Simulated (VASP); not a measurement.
# SrHfO3 (Pm-3m) in VASP: notebook

The runs below take SrHfO3 through single point, relaxation of cell and atoms, with PBEsol.

Everything below comes from runs of VASP 6.6.1. Logs are shortened: lines on timing, memory, paths and dates and some standing lists are left out, and cuts for length are marked.

## 1. Starting point

Symmetry: Pm-3m, No. 221, cubic system. The conventional cell has a = 4.106 Å, b = 4.106 Å, c = 4.106 Å, α = 90.00°, β = 90.00°, γ = 90.00°. Sr (site symmetry m-3m) is surrounded by 12 O at 2.90 Å. Hf (site symmetry m-3m) is surrounded by 6 O at 2.05 Å. O (site symmetry 4/mmm) is surrounded by 2 Hf at 2.05 Å.

The cell comes from a database or a generator and needn't be the stable form of this composition.

## 2. Single point, PBEsol

The input, INCAR:

```
PREC = Accurate ; ENCUT = 520
EDIFF = 1E-6 ; ISMEAR = 0
SIGMA = 0.02 ; LREAL = F
LASPH = T ; NELM = 100
ALGO = Fast ; ISIF = 2
LWAVE = F ; LCHARG = T
GGA = PS ; LELF = T
LVHAR = T ; NBANDS = 27
```

The input, KPOINTS:

```
Automatic mesh
0
Gamma
  6 6 6
```

The input, POSCAR:

```
SrHfO3
1.0
    4.1057879962      0.0000000000      0.0000000000
    0.0000000000      4.1057879962      0.0000000000
    0.0000000000      0.0000000000      4.1057879962
Sr Hf O
1 1 3
Direct
    0.0000000000      0.0000000000      0.0000000000
    0.5000000000      0.5000000000      0.5000000000
    0.5000000000      0.5000000000      0.0000000000
    0.5000000000      0.0000000000      0.5000000000
    0.0000000000      0.5000000000      0.5000000000
```

Potentials or basis: VASP PAW PBE potentials, release 64 (Sr_sv, Hf_pv, O).

Started as:

```bash
cat potpaw_PBE.64/Sr_sv/POTCAR potpaw_PBE.64/Hf_pv/POTCAR potpaw_PBE.64/O/POTCAR > POTCAR
mpirun -np 1 vasp_std > vasp.out
```

OUTCAR:

```text
PREC = Accurate
   ENCUT = 520
   EDIFF = 1E-6
   ISMEAR = 0
   LREAL = F
   LASPH = T
   NELM = 100
   ISIF = 2
   GGA = PS

 ion  position               nearest neighbor table
   1  0.000  0.000  0.000-   3 2.90   4 2.90   5 2.90   4 2.90   5 2.90   3 2.90   5 2.90   5 2.90
                             3 2.90   4 2.90   4 2.90   3 2.90   2 3.56   2 3.56   2 3.56   2 3.56
   2  0.500  0.500  0.500-   3 2.05   4 2.05   5 2.05   3 2.05   4 2.05   5 2.05   1 3.56   1 3.56
                             1 3.56   1 3.56   1 3.56   1 3.56   1 3.56   1 3.56
   3  0.500  0.500  0.000-   2 2.05   2 2.05   1 2.90   1 2.90   1 2.90   1 2.90
   4  0.500  0.000  0.500-   2 2.05   2 2.05   1 2.90   1 2.90   1 2.90   1 2.90
   5  0.000  0.500  0.500-   2 2.05   2 2.05   1 2.90   1 2.90   1 2.90   1 2.90

  LATTYP: Found a simple cubic cell.
 ALAT       =     4.1057879962

  Lattice vectors:

 A1 = (   4.1057879962,   0.0000000000,   0.0000000000)
 A2 = (   0.0000000000,   4.1057879962,   0.0000000000)
 A3 = (   0.0000000000,   0.0000000000,   4.1057879962)

Analysis of symmetry for initial positions (statically):
=====================================================================
 Subroutine PRICEL returns:
 Original cell was already a primitive cell.

 Routine SETGRP: Setting up the symmetry group for a
 simple cubic supercell.

 Subroutine GETGRP returns: Found 48 space group operations
 (whereof 48 operations were pure point group operations)
 out of a pool of 48 trial point group operations.

The static configuration has the point symmetry O_h .

Analysis of symmetry for dynamics (positions and initial velocities):
=====================================================================
 Subroutine PRICEL returns:
 Original cell was already a primitive cell.

 Routine SETGRP: Setting up the symmetry group for a
 simple cubic supercell.

 Subroutine GETGRP returns: Found 48 space group operations
 (whereof 48 operations were pure point group operations)
 out of a pool of 48 trial point group operations.

The dynamic configuration has the point symmetry O_h .

 Subroutine INISYM returns: Found 48 space group operations
 (whereof 48 operations are pure point group operations),
 and found     1 'primitive' translations

----------------------------------------------------------------------------------------

                                     Primitive cell

  volume of cell :      69.2133

  direct lattice vectors                    reciprocal lattice vectors
     4.105787996  0.000000000  0.000000000     0.243558606  0.000000000  0.000000000
     0.000000000  4.105787996  0.000000000     0.000000000  0.243558606  0.000000000
     0.000000000  0.000000000  4.105787996     0.000000000  0.000000000  0.243558606

  length of vectors
     4.105787996  4.105787996  4.105787996     0.243558606  0.243558606  0.243558606

  position of ions in fractional coordinates (direct lattice)
     0.000000000  0.000000000  0.000000000
     0.500000000  0.500000000  0.500000000
     0.500000000  0.500000000  0.000000000
     0.500000000  0.000000000  0.500000000
     0.000000000  0.500000000  0.500000000

  ion indices of the primitive-cell ions
   primitive index   ion index
                 1           1
                 2           2
                 3           3
                 4           4
                 5           5

----------------------------------------------------------------------------------------

 KPOINTS: Automatic mesh

Automatic generation of k-mesh.
 Grid dimensions read from file:
 generate k-points for:    6    6    6

 Generating k-lattice:

  Cartesian coordinates                     Fractional coordinates (reciprocal lattice)
     0.040593101  0.000000000  0.000000000     0.166666667  0.000000000  0.000000000
     0.000000000  0.040593101  0.000000000     0.000000000  0.166666667  0.000000000
     0.000000000  0.000000000  0.040593101     0.000000000  0.000000000  0.166666667

  Length of vectors
     0.040593101  0.040593101  0.040593101

  Shift w.r.t. Gamma in fractional coordinates (k-lattice)
     0.000000000  0.000000000  0.000000000

 Subroutine IBZKPT returns following result:
 ===========================================

 Found     20 irreducible k-points:

 Following reciprocal coordinates:
            Coordinates               Weight
  0.000000  0.000000  0.000000      1.000000
  0.166667  0.000000  0.000000      6.000000
  0.333333  0.000000  0.000000      6.000000
  0.500000  0.000000  0.000000      3.000000
  0.166667  0.166667  0.000000     12.000000
  0.333333  0.166667  0.000000     24.000000
[... 12 lines left out ...]
  0.500000  0.500000  0.333333      6.000000
  0.500000  0.500000  0.500000      1.000000
   k-points           NKPTS =     20   k-points in BZ     NKDIM =     20   number of bands    NBANDS=     27
   number of dos      NEDOS =    301   number of ions     NIONS =      5
   total plane-waves  NPLWV =  32768
   dimension x,y,z NGX =    32 NGY =   32 NGZ =   32
   dimension x,y,z NGXF=    64 NGYF=   64 NGZF=   64
   ions per type =               1   1   3
   NGX,Y,Z   is equivalent  to a cutoff of  12.96, 12.96, 12.96 a.u.
   NGXF,Y,Z  is equivalent  to a cutoff of  25.91, 25.91, 25.91 a.u.
 SYSTEM =  unknown system
   PREC   = accura    normal or accurate (medium, high low for compatibility)
   ISTART =      0    job   : 0-new  1-cont  2-samecut
   ICHARG =      2    charge: 1-file 2-atom 10-const
   ISPIN  =      1    spin polarized calculation?
   LNONCOLLINEAR =      F non collinear calculations
   LSORBIT =      F    spin-orbit coupling
   LASPH  =      T    aspherical Exc in radial PAW
   ENCUT  =  520.0 eV  38.22 Ry    6.18 a.u.   7.63  7.63  7.63*2*pi/ulx,y,z
   NELM   =    100;   NELMIN=  2; NELMDL= -5     # of ELM steps
   EDIFF  = 0.1E-05   stopping-criterion for ELM
   LREAL  =      F    real-space projection
   EDIFFG = 0.1E-04   stopping-criterion for IOM
   NSW    =      0    number of steps for IOM
   IBRION =     -1    ionic relax: 0-MD 1-quasi-New 2-CG
   NFREE  =      0    steps in history (QN), initial steepest desc. (CG)
   ISIF   =      2    stress and relaxation
   ISYM   =      2    0-nonsym 1-usesym 2-fastsym
   POTIM  = 0.5000    time-step for ionic-motion
   TEBEG  =    0.0;   TEEND  =   0.0 temperature during run
   PSTRESS=    0.0 pullay stress
   NELECT =      38.0000    total number of electrons
   NUPDOWN=      -1.0000    fix difference up-down
   EMIN   =  10.00;   EMAX   =-10.00  energy-range for DOS
   EFERMI =   0.00;   METHOD = LEGACY
   ISMEAR =     0;   SIGMA  =   0.02  broadening in eV -4-tet -1-fermi 0-gaus
   EFERMI_NEDOS =   21; number of points for ismear=-14 and -15
   IALGO  =     68    algorithm
   IMIX   =      4    mixing-type and parameters
     AMIX     =   0.40;   BMIX     =  1.00
     AMIX_MAG =   1.60;   BMIX_MAG =  1.00
  volume/ion in A,a.u.               =      13.84        93.41
  Fermi-wavevector in a.u.,A,eV,Ry     =   1.340519  2.533213 24.449535  1.796990
  Thomas-Fermi vector in A             =   2.468825
   LORBIT       =      0    0 simple, 1 ext, 2 COOP (PROOUT), +10 PAW based schemes
   GGA     = PS    functional components
   LHFCALC =     F    Hartree Fock is set to
   AEXX    =    0.0000 exact exchange contribution
   IVDW    =     0    specifies the selected vdW correction
   LEPSILON=     F    determine dielectric tensor
   LRPA    =     F    only Hartree local field effects (RPA)
 non-spin polarized calculation
 RMM-DIIS sequential band-by-band and
 Gauss-broadening in eV      SIGMA  =   0.02
  energy-cutoff  :      520.00
  volume of cell :       69.21
 maximum number of plane-waves:      1888
 NGX is ok and might be reduce to    32
   NGX = 15   NGY = 15   NGZ = 15

 number of electron      38.0000023 magnetization

 Free energy of the ion-electron system (eV)
  ---------------------------------------------------
  ext. energy  EPLUGINS =         0.00000000
  ---------------------------------------------------
  free energy    TOTEN  =       -45.12254764 eV

  energy without entropy =      -45.12254764  energy(sigma->0) =      -45.12254764

 E-fermi :   2.5339     XC(G=0): -10.9809

 val. band max:        2.3345569877   @ k =   0.5000   0.5000   0.5000
 cond. band min:       6.0087389784   @ k =   0.0000   0.0000   0.0000
 fundamental gap:      3.6741819907
 Fermi energy:         2.5339384076

 k-point     1 :       0.0000    0.0000    0.0000
  band No.  band energies     occupation
      1     -30.8664      2.00000
      2     -26.1679      2.00000
      3     -26.1679      2.00000
      4     -26.1679      2.00000
      5     -14.5841      2.00000
      6     -13.8717      2.00000
[... 19 lines left out ...]
     26      10.8722      0.00000
     27      10.8855      0.00000

 k-point     2 :       0.1667    0.0000    0.0000
  band No.  band energies     occupation
      1     -30.8642      2.00000
      2     -26.2084      2.00000
      3     -26.1666      2.00000
      4     -26.1666      2.00000
      5     -14.5946      2.00000
      6     -13.8648      2.00000
[... 19 lines left out ...]
     26      10.5679      0.00000
     27      10.9681      0.00000

 k-point     3 :       0.3333    0.0000    0.0000
  band No.  band energies     occupation
      1     -30.8597      2.00000
      2     -26.2874      2.00000
      3     -26.1638      2.00000
      4     -26.1638      2.00000
      5     -14.7210      2.00000
      6     -13.8513      2.00000
[... 474 lines left out ...]
      1     -30.8388      2.00000
      2     -26.3204      2.00000
      3     -26.3204      2.00000
      4     -26.2793      2.00000
      5     -13.3178      2.00000
      6     -13.3178      2.00000
[... 19 lines left out ...]
     26      10.7378      0.00000
     27      11.2994      0.00000

 k-point    20 :       0.5000    0.5000    0.5000
  band No.  band energies     occupation
      1     -30.8365      2.00000
      2     -26.3187      2.00000
      3     -26.3187      2.00000
      4     -26.3187      2.00000
      5     -13.0109      2.00000
      6     -13.0109      2.00000
[... 19 lines left out ...]
     26      10.7625      0.00000
     27      11.0840      0.00000

------------------------ aborting loop because EDIFF is reached ----------------------------------------

  FORCE on cell =-STRESS in cart. coord.  units (eV):
  Direction    XX          YY          ZZ          XY          YZ          ZX
  --------------------------------------------------------------------------------------
  -------------------------------------------------------------------------------------
  Total       -0.5448694     -0.5448694     -0.5448694     -0.0000000     -0.0000000      0.0000000
  in kB      -12.6128560    -12.6128560    -12.6128560     -0.0000000     -0.0000000      0.0000000
  external PRESSURE =     -12.6128560 kB  Pullay stress =       0.0000000 kB

 VOLUME and BASIS-vectors are now :
 -----------------------------------------------------------------------------
  energy-cutoff  :      520.00
  volume of cell :       69.21
      direct lattice vectors                 reciprocal lattice vectors
     4.105787996  0.000000000  0.000000000     0.243558606  0.000000000  0.000000000
     0.000000000  4.105787996  0.000000000     0.000000000  0.243558606  0.000000000
     0.000000000  0.000000000  4.105787996     0.000000000  0.000000000  0.243558606

 POSITION                                       TOTAL-FORCE (eV/Angst)
 -----------------------------------------------------------------------------------
      0.00000      0.00000      0.00000         0.000000      0.000000      0.000000
      2.05289      2.05289      2.05289         0.000000      0.000000      0.000000
      2.05289      2.05289      0.00000         0.000000      0.000000      0.000000
      2.05289      0.00000      2.05289         0.000000      0.000000      0.000000
      0.00000      2.05289      2.05289         0.000000      0.000000      0.000000
 -----------------------------------------------------------------------------------
    total drift:                                0.000000     -0.000000     -0.000000

  FREE ENERGIE OF THE ION-ELECTRON SYSTEM (eV)
  ---------------------------------------------------
  free  energy   TOTEN  =       -45.1225476369 eV

  energy  without entropy=      -45.1225476369  energy(sigma->0) =      -45.12254764
```

It took 20 s on 1 thread of Intel Xeon 6975P-C (Granite Rapids), shared host; peak memory 0.19 GiB.

What came out:

* Free energy: -45.1225 eV
* Pressure: -1.3 GPa
* Band gap on the k mesh: 3.67 eV, indirect (least direct gap 3.97 eV)

Levels at points of the mesh, in eV from the valence-band top:
| k point | band 16 | band 17 | band 18 | band 19 | band 20 | band 21 | band 22 | band 23 |
| --- | --- | --- | --- | --- | --- | --- | --- | --- |
| (0.00, 0.00, 0.00) | -1.03 | -0.29 | -0.29 | -0.29 | 3.67 | 3.67 | 3.67 | 4.56 |
| (0.50, 0.00, 0.00) | -2.07 | -1.71 | -0.49 | -0.49 | 4.26 | 6.45 | 6.58 | 6.58 |
| (0.50, 0.50, 0.00) | -1.46 | -1.46 | -0.94 | -0.08 | 6.50 | 6.50 | 6.73 | 6.99 |
| (0.50, 0.50, 0.50) | -3.55 | 0.00 | 0.00 | 0.00 | 6.16 | 6.16 | 6.16 | 8.23 |

Caveat: the PAW data sets were made with another functional, which shifts forces and pressure a little; spin-orbit coupling is left out, which moves the levels of the heavy elements.

## 3. Relaxation of cell and atoms, PBEsol

This run uses another cell than the first one, of 13.92 Å³/atom, 1.006 times its volume.

The input, INCAR:

```
SYSTEM = SrHfO3
  ALGO = Normal
  EDIFF = 1E-6
  EDIFFG = -0.002
  ENCUT = 600
  GGA = PS
  IBRION = 2
  ISIF = 3
  ISMEAR = 0
  LASPH = .TRUE.
  LCHARG = .FALSE.
  LREAL = .FALSE.
  LWAVE = .FALSE.
  NELM = 100
  NSW = 100
  PREC = Accurate
  SIGMA = 0.02
```

The input, KPOINTS:

```
k-points
0
G
  6 6 6
  0 0 0
```

POSCAR: that of step 2 with these lines changed.

```diff
@@ -2,5 +2,5 @@
 1.0
-    4.1057879962      0.0000000000      0.0000000000
-    0.0000000000      4.1057879962      0.0000000000
-    0.0000000000      0.0000000000      4.1057879962
+    4.1138000000      0.0000000000      0.0000000000
+    0.0000000000      4.1138000000      0.0000000000
+    0.0000000000      0.0000000000      4.1138000000
 Sr Hf O
```

Potentials or basis: VASP PAW PBE potentials, release 64 (Sr_sv, Hf_pv, O).

Started as:

```bash
cat potpaw_PBE.64/Sr_sv/POTCAR potpaw_PBE.64/Hf_pv/POTCAR potpaw_PBE.64/O/POTCAR > POTCAR
mpirun -np 1 vasp_std > vasp.out
```

Run time: 54 s. Hardware: 1 thread of Intel Xeon 6975P-C (Granite Rapids), shared host; peak memory 0.23 GiB.

It converged, with:

| Quantity | Value |
| --- | --- |
| Free energy | -45.1331 eV |
| Relaxed volume | 13.73 Å³/atom |
| Relaxed cell | a = 4.095 Å, b = 4.095 Å, c = 4.095 Å, α = 90.00°, β = 90.00°, γ = 90.00° |
| Space group after relaxing (to 0.05 Å) | Pm-3m (No. 221) |
| Energy gained by relaxing | 1.5 meV/atom |
| Ionic steps | 3 |
| Pressure after relaxing | 0.0 GPa |
| Band gap on the k mesh | 3.69 eV, indirect (least direct gap 3.97 eV) |

Step by step:
| step | energy change (eV) | largest force (eV/Å) | pressure (GPa) | volume (Å³) |
| --- | --- | --- | --- | --- |
| 1 | 0.0000 | 0.0000 | -2.40 | 69.62 |
| 2 | 0.0026 | 0.0000 | 2.96 | 67.54 |
| 3 | -0.0074 | 0.0000 | -0.01 | 68.65 |

Final structure:
```yaml
crystal:
  lattice:
    - [4.09452, 0.00000, 0.00000]
    - [0.00000, 4.09452, 0.00000]
    - [0.00000, 0.00000, 4.09452]
  atoms:
    - { symbol: Sr, position: [0.00000, 0.00000, 0.00000] }
    - { symbol: Hf, position: [0.50000, 0.50000, 0.50000] }
    - { symbol: O, position: [0.50000, 0.50000, 0.00000] }
    - { symbol: O, position: [0.50000, 0.00000, 0.50000] }
    - { symbol: O, position: [0.00000, 0.50000, 0.50000] }
```

Levels at points of the mesh, in eV from the valence-band top:
```tsv
k point	band 17	band 18	band 19	band 20	band 21	band 22
(0.00, 0.00, 0.00)	-0.28	-0.28	-0.28	3.69	3.69	3.69
(0.50, 0.00, 0.00)	-1.74	-0.48	-0.48	4.28	6.49	6.64
(0.50, 0.50, 0.00)	-1.47	-0.92	-0.08	6.56	6.56	6.77
(0.50, 0.50, 0.50)	0.00	0.00	0.00	6.19	6.19	6.19
```

Caveat: the PAW data sets were made with another functional, which shifts forces and pressure a little; spin-orbit coupling is left out, which moves the levels of the heavy elements. A k mesh can miss the band edges.

## 4. Single point, PBEsol

This run uses another cell than the first one, of 13.92 Å³/atom, 1.006 times its volume.

The input, INCAR:

```
SYSTEM = SrHfO3
PREC = Accurate ; ENCUT = 520
EDIFF = 1E-7 ; ISMEAR = 0
SIGMA = 0.1 ; LREAL = .FALSE.
LASPH = .TRUE. ; NELM = 100
ALGO = Fast ; ISIF = 2
LWAVE = .FALSE. ; LCHARG = .FALSE.
GGA = PS ; NBANDS = 27
```

The input, KPOINTS:

```
Automatic mesh
0
G
  4 4 4
  0 0 0
```

POSCAR is that of step 3.

Started as:

```bash
cat potpaw_PBE.64/Sr_sv/POTCAR potpaw_PBE.64/Hf_pv/POTCAR potpaw_PBE.64/O/POTCAR > POTCAR
mpirun -np 1 vasp_std > vasp.out
```

Run time: 14 s. Hardware: 1 thread of Intel Xeon 6975P-C (Granite Rapids), shared host; peak memory 0.18 GiB.

The run converged. Its results:

```yaml
Free_energy: -45.1083 eV
Pressure: -2.2 GPa
Band_gap_on_the_k_mesh: 3.66 eV, indirect (least direct gap 3.96 eV)
```

Levels at points of the mesh, in eV from the valence-band top:
| k point | band 17 | band 18 | band 19 | band 20 | band 21 | band 22 |
| --- | --- | --- | --- | --- | --- | --- |
| (0.00, 0.00, 0.00) | -0.30 | -0.30 | -0.30 | 3.66 | 3.66 | 3.66 |
| (0.50, 0.00, 0.00) | -1.70 | -0.50 | -0.50 | 4.23 | 6.42 | 6.54 |
| (0.50, 0.50, 0.00) | -1.46 | -0.96 | -0.08 | 6.46 | 6.46 | 6.70 |
| (0.50, 0.50, 0.50) | 0.00 | 0.00 | 0.00 | 6.14 | 6.14 | 6.14 |

Caveat: the PAW data sets were made with another functional, which shifts forces and pressure a little; spin-orbit coupling is left out, which moves the levels of the heavy elements. As with any semilocal functional, this PBEsol gap is likely too small.

## 5. Overview

| task | cell | k mesh | cutoff (eV) | smearing | gap on the mesh (eV) | pressure (GPa) |
| --- | --- | --- | --- | --- | --- | --- |
| single point | Pm-3m, 13.84 Å³/atom | 6 × 6 × 6 | 520 | gaussian 0.02 eV | 3.67 | -1.3 |
| relaxation of cell and atoms | relaxed | 6 × 6 × 6 | 600 | gaussian 0.02 eV | 3.69 | 0.0 |
| single point | Pm-3m, 13.92 Å³/atom | 4 × 4 × 4 | 520 | gaussian 0.1 eV | 3.66 | -2.2 |

Alike in all rows: level PBEsol; potentials or basis VASP PAW PBE potentials, release 64 (Sr_sv, Hf_pv, O); no spin polarisation.

Caveats: the PAW data sets were made with another functional, which shifts forces and pressure a little; spin-orbit coupling is left out, which moves the levels of the heavy elements.

Total energies depend on the potentials used, so only differences within one code and one set of settings carry meaning.
